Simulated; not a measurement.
The elements of this relaxed trial crystal are hidden behind letters.

```
lattice vectors (Å)
   1.5563    0.8985    4.0540
  -1.5563    0.8985    4.0540
   0.0000   -1.7970    4.0540
fractional positions
X 0.5000 0.5000 0.5000
Z 0.9448 0.9448 0.9448
Z 0.0552 0.0552 0.0552
```

The calculation used an electronic-structure code, DFT PBE, scalar-relativistic, plane waves, PAW. Settings of the last relaxation (3-atom cell): 420 eV, 12×12×12 k points, Gaussian smearing of 0.10 eV, no spin polarisation.

```
Space group                                 : R-3m (No. 166)
Conventional cell                           : a = 3.113 Å, c = 12.162 Å
Volume per atom                             : 11.34 Å³
Density                                     : 5.71 g/cm³
Energy over the elements                    : +0.44 eV/atom
Gap on the 12×12×12 mesh of the 3-atom cell : 0 eV (a metal)
```

Energies are uncorrected and count from the elements' standard states at the same level.

**Question.** X is a d-block element of period 5 and Z is a p-block element of period 2. Which elements are they?

**Answer.** X = Nb, Z = C, so the formula is NbC2. Density times volume gives a mean mass of 5.71 × 11.34/1.6605 = 39.0 u per atom, and this set has 39.0 u. Nb is surrounded by 6 C at 2.25 Å; C is surrounded by 1 C at 1.34 Å and 3 Nb at 2.25 Å. Other sets within the hints have nearly the same mass, so mass alone doesn't settle it; this one was computed.

Symmetry constrained the relaxation, so the result can be a saddle point. Another cell of the same search, in C2/c, lies 176 meV/atom lower, so this cell isn't the stable form at this level.

Wall times, where recorded: PBE single point (3 atoms), 2.8 s; PBE cell relaxation (3 runs, 3 to 6 atoms), 11 to 45 s each. They ran on one thread of Intel Xeon 6975P-C (Granite Rapids). Launch command: `dft run input.yaml --threads 1 --pin off --max-ram 2560MiB --backend cpu --events-out ev --progress --plain --runs-dir out`. The times give a sense of scale, and aren't a controlled comparison. The hosts were shared, and the program was a development build.
